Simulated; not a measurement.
YbZn3 (AuCu3-type structure)

Computed with an electronic-structure code (plane waves, PAW, 420 eV cutoff): PBE, scalar-relativistic, no spin polarisation, Γ-centred 8×8×8 mesh, 0.05 eV Gaussian smearing. The datasets are the program's generated set soft_2.

```cif
data_structure
_symmetry_space_group_name_H-M 'P 1'
_symmetry_Int_Tables_number 1
_cell_length_a 4.2815
_cell_length_b 4.2815
_cell_length_c 4.2815
_cell_angle_alpha 90.000
_cell_angle_beta 90.000
_cell_angle_gamma 90.000
_cell_volume 78.48
loop_
_atom_site_label
_atom_site_type_symbol
_atom_site_fract_x
_atom_site_fract_y
_atom_site_fract_z
_atom_site_occupancy
Yb1 Yb 0.00000 0.00000 0.00000 1
Zn1 Zn 0.00000 0.50000 0.50000 1
Zn2 Zn 0.50000 0.50000 0.00000 1
Zn3 Zn 0.50000 0.00000 0.50000 1
```

The start was a prototype's sites filled with these elements, not a measured cell.

The geometry was relaxed with PBE and stays fixed; the gap of the first row includes a band path, the others are on their meshes. A negative pressure means that the level wants a smaller cell.

```csv
level,k-mesh,gap (eV),P (GPa),f electrons (Löwdin),rough cost (core-min)
PBE,8×8×8,metal,0.0,13.75,–
```

Q: What do the gap and the pressure become under r²SCAN (8×8×8, 500 eV)?

A: Gap zero (metallic), pressure -2.5 GPa; cost of the order of 24 core-seconds.

Q: And under PBEsol (8×8×8): gap, pressure?

A: Gap zero (metallic), pressure -3.6 GPa; cost roughly 9 core-seconds.

Q: Give the gap and the pressure for LDA (8×8×8).

A: Gap zero (metallic), pressure -6.2 GPa; cost roughly 8 core-seconds.

Q: Give the gap and the pressure for PBE with spin–orbit coupling (8×8×8).

A: Gap zero (metallic), pressure -0.4 GPa; cost of the order of 90 core-seconds.

**Why the levels differ.**

To first order a pressure P at this geometry moves the equilibrium volume by ΔV/V ≈ P/B0, with B0 = 48 GPa from PBE's equation of state: PBE with spin–orbit coupling −0.45/48.4 = −0.9 %, about 19.4 Å³/atom; r²SCAN −2.45/48.4 = −5.1 %, about 18.6 Å³/atom; PBEsol −3.63/48.4 = −7.5 %, about 18.1 Å³/atom (from 19.62). These are estimates, not relaxations, and those over 6 % overshoot where the cell shrinks, since it stiffens.

The pressures rise from LDA over PBEsol to PBE. The gradient terms favour an uneven density and so weaken the binding; PBEsol's are smaller than PBE's, and LDA has none.

Without a U the 4f levels of Yb lie too near the Fermi level, so their share of the states there, and what hangs on it, is overstated. Spin polarisation wasn't allowed in this run, so with an open shell this may not be the ground state.

Pressures are a third of the stress tensor's trace; costs are rough, on shared cores (Arm Neoverse V2).
